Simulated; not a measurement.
The calculation used DFT PBE, scalar-relativistic, plane waves, PAW. All cells share a 420 eV cutoff and Γ-centred k meshes spaced about 0.3 Å⁻¹ or finer (0.25 for metals, 2π included). No spin polarisation.

These are static total energies at zero pressure.

Two forms of Ca3P2 were relaxed alike.

A.

```cif
data_structure
_symmetry_space_group_name_H-M 'P312'
_symmetry_Int_Tables_number 149
_cell_length_a 8.4470
_cell_length_b 8.4470
_cell_length_c 6.3109
_cell_angle_alpha 90.000
_cell_angle_beta 90.000
_cell_angle_gamma 120.000
_cell_volume 389.97
loop_
_atom_site_label
_atom_site_type_symbol
_atom_site_symmetry_multiplicity
_atom_site_Wyckoff_symbol
_atom_site_fract_x
_atom_site_fract_y
_atom_site_fract_z
_atom_site_occupancy
Ca1 Ca 6 l 0.01382 0.29959 0.23118 1
Ca2 Ca 1 e 0.66667 0.33333 0.00000 1
Ca3 Ca 1 d 0.33333 0.66667 0.50000 1
Ca4 Ca 1 f 0.66667 0.33333 0.50000 1
P1 P 6 l 0.37146 0.35643 0.25759 1
```

B.

```cif
data_structure
_symmetry_space_group_name_H-M 'P-3m1'
_symmetry_Int_Tables_number 164
_cell_length_a 4.6755
_cell_length_b 4.6755
_cell_length_c 7.0376
_cell_angle_alpha 90.000
_cell_angle_beta 90.000
_cell_angle_gamma 120.000
_cell_volume 133.23
loop_
_atom_site_label
_atom_site_type_symbol
_atom_site_symmetry_multiplicity
_atom_site_Wyckoff_symbol
_atom_site_fract_x
_atom_site_fract_y
_atom_site_fract_z
_atom_site_occupancy
Ca1 Ca 2 d 0.33333 0.66667 0.66003 1
Ca2 Ca 1 a 0.00000 0.00000 0.00000 1
P1 P 2 d 0.66667 0.33333 0.77048 1
```

Question: Which is lower in energy, and by how much?

Answer: B is lower, by 38 meV/atom. A has space group P312 (No. 149), 26.0 Å³/atom and a gap of 0.29 eV on its mesh; B has the anti-La2O3 (A sesquioxide) type, space group P-3m1 (No. 164), 26.6 Å³/atom and a gap of 1.39 eV. Counting P atoms around Ca (those within 1.25 times the shortest such distance or 1.15 times the sum of covalent radii, 1.27 where that leaves under three; a slash parts the counts of unlike sites), A has Ca 5/6 and B has Ca 4/6. Both come from trial cells of a structure search.

Kohn–Sham gaps at this level usually fall short of measured ones. Small gaps are read on the mesh alone, and bands can cross between its points. With atoms moved at random, A and B came back.

Wall time of the runs, where recorded: PBE phonon run, 62 s on 3 threads; PBE cell relaxation (2 runs, 5 to 15 atoms), 13 s to 4.1 min each on one thread. They ran on Intel Xeon 6975P-C (Granite Rapids). Launch command of the longest: `dft run input.yaml --threads 1 --pin off --max-ram 2560MiB --backend cpu --events-out ev --progress --plain --runs-dir out`. The times give a sense of scale, and aren't a controlled comparison. The hosts were shared, so the times are rough. The program was a development build.
